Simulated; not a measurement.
## antiNiAs-structured AcSe

The computed numbers are results of PBE, scalar-relativistic (no spin polarisation) in a plane-wave PAW code at 600 eV, 10×10×6 k-mesh, Gaussian smearing of 0.05 eV. The datasets are the program's generated set soft_2.

```
Ac Se
1.0
     4.40640    0.00000    0.00000
    -2.20320    3.81606    0.00000
     0.00000    0.00000    7.59859
Ac Se
2 2
Direct
  0.33333 0.66667 0.25000
  0.66667 0.33333 0.75000
  0.00000 0.00000 0.00000
  0.00000 0.00000 0.50000
```

The start was a prototype's sites filled with these elements, not a measured cell.

The geometry was relaxed with PBE and stays fixed; the gap of the first row includes a band path, the others are on their meshes. A negative pressure means that the level wants a smaller cell.

```
                       level   k-mesh  gap (eV)  P (GPa)  f electrons (Löwdin)  rough cost (core-min)
                         PBE  10×10×6     metal      0.0                  0.44                      –
                      PBEsol  10×10×6     metal     -2.6                  0.44                    1.4
PBE with spin–orbit coupling  10×10×6     metal     -0.2                  0.42                     10
```

Task: Give the gap and the pressure for LDA (10×10×6).

Result: Gap zero (metallic), pressure -4.0 GPa; cost roughly 80 core-seconds.

Task: What do the gap and the pressure become under r²SCAN (10×10×6)?

Result: Gap zero (metallic), pressure 0.1 GPa; cost about 120 core-seconds.

**Why the levels differ.**

To first order a pressure P at this geometry moves the equilibrium volume by ΔV/V ≈ P/B0, with B0 = 59 GPa from PBE's equation of state: PBEsol −2.65/58.8 = −4.5 %, about 30.5 Å³/atom; LDA −3.99/58.8 = −6.8 %, about 29.8 Å³/atom (from 31.94). These are estimates, not relaxations, and those over 6 % overshoot where the cell shrinks, since it stiffens.

The pressures rise from LDA over PBEsol to PBE. The gradient terms favour an uneven density and so weaken the binding; PBEsol's are smaller than PBE's, and LDA has none.

Pressures are a third of the stress tensor's trace; costs are rough, on shared cores.
